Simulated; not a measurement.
**Is this structure of ScRe stable?**

Atoms and cell were relaxed at zero pressure (4.7 % in volume from the start). The relaxed cell:

```xyz
2
Lattice="2.7501 0.0000 0.0000 0.0000 2.7501 0.0000 0.0000 0.0000 4.6026" Properties=species:S:1:pos:R:3 pbc="T T T"
Re    0.0000    0.0000    0.0000
Sc    1.3751    1.3751    2.3013
```

Space group P4/mmm (No. 123); conventional cell a = 2.750 Å, b = 2.750 Å, c = 4.603 Å, α = 90.00°, β = 90.00°, γ = 90.00°.

All energies were calculated with an electronic-structure code (PBE; 420 eV; 11×11×8 Γ-centred mesh; fermi-dirac occupations of width 0.029 eV). Spin: none; no U, no spin-orbit coupling.

Question: Where does it lie against the elements?

Answer: 0.207 eV an atom at 0 K against the elements' lowest computed crystals and the free molecules of gases, with no empirical correction.

Question: Is it stable against splitting into other phases?

Answer: Among the phases that we computed and relaxed alike, the lowest mixture with other formulas is 25 % Sc + 75 % ScRe$_{2}$ (shares of atoms). The cell lies 459 meV an atom above it, so it would gain by splitting into them.

The start was: a known structure type with other elements put in, at an estimated volume. An invented cell need not be a known compound.

Caveats: differences under 20 meV an atom lie within the error of meshes and cutoff; no moments were allowed, so a magnetic state may lie lower; the relaxation keeps the start's symmetry, so a distorted cell may lie lower.

Time and hardware: the run behind this (2 atoms in its input) took 48 s of wall time on 2 threads of Arm Neoverse N1, with a peak memory of 0.43 GiB. The command was `dft run input.yaml --threads 2 --pin off --max-ram 2560MiB --backend cpu --events-out ev --progress --plain --runs-dir out`. The host was shared, and the program was a development build.
